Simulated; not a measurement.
Method: DFT PBE, scalar-relativistic, plane waves, PAW. Cutoff 420 eV, Γ-centred meshes of about 0.25 Å⁻¹ or finer for metals and 0.3 Å⁻¹ for insulators (2π included), Gaussian smearing. No spin polarisation.

Temperature and zero-point effects are left out.

Compare these two cells of Ga3O4, each relaxed at this level.

A.

```
CELL_PARAMETERS angstrom
1.59953 0.92349 10.61384
-1.59953 0.92349 10.61384
0.00000 -1.84697 10.61384
ATOMIC_POSITIONS crystal
Ga 0.23956 0.23956 0.23956
Ga 0.76044 0.76044 0.76044
Ga 0.00000 0.00000 0.00000
O 0.89036 0.89036 0.89036
O 0.30183 0.30183 0.30183
O 0.10964 0.10964 0.10964
O 0.69817 0.69817 0.69817
```

B.

```
CELL_PARAMETERS angstrom
4.56938 0.00000 0.00000
0.00000 4.56938 0.00000
0.00000 0.00000 4.56938
ATOMIC_POSITIONS crystal
Ga 0.00000 0.00000 0.50000
Ga 0.50000 0.00000 0.00000
Ga 0.00000 0.50000 0.00000
O 0.76715 0.76715 0.76715
O 0.23285 0.23285 0.76715
O 0.23285 0.76715 0.23285
O 0.76715 0.23285 0.23285
```

**Question.** Which would you expect to be lower, and how large is the difference?

**Answer.** A is lower, by 35 meV/atom. A has space group R-3m (No. 166), 13.4 Å³/atom and no gap on its mesh; B has space group P-43m (No. 215), 13.6 Å³/atom and no gap. Counting O atoms around Ga (those within 1.25 times the shortest such distance or 1.15 times the sum of covalent radii, 1.27 where that leaves under three; a slash parts the counts of unlike sites), A has Ga 4/6 and B has Ga 4. In A, around Ga on a site of symmetry 3m lie 4 O at 1.91–1.98 Å; around Ga on a site of symmetry -3m lie 6 O at 2.10 Å; O on its first site is surrounded by 3 Ga at 1.91 Å; 1 more site not described. In B, Ga is surrounded by 4 O at 1.94 Å; around O lie 3 Ga at 1.94 Å. Both come from trial cells of a structure search.

No dispersion correction is applied, so the spacing and binding between layers, chains or molecules are poorly described (R-3m), and this can change margins and order among such cells. In R-3m, P-43m an odd number of electrons in the primitive cell allows no gap without spin; a larger cell or a magnetic state could open one. Trial moments fell under 0.15 μB along the way in R-3m and P-43m; another start might hold them. With atoms moved at random, A and B came back.

Wall-clock times, where recorded: PBE single point (4 runs, 7 atoms), 5.8 to 12 s each on one thread; PBE cell relaxation (2 runs, 7 atoms), 21 s to 4 min each on one thread; PBE phonon run, 27 min on 3 threads. They ran on Intel Xeon 6975P-C (Granite Rapids). Launch command of the longest: `dft run input.yaml --threads 3 --pin off --max-ram 7680MiB --backend cpu --events-out ev --progress --plain --runs-dir out`. Each time covers all that its run computed. The hosts were shared, and the program was a development build.
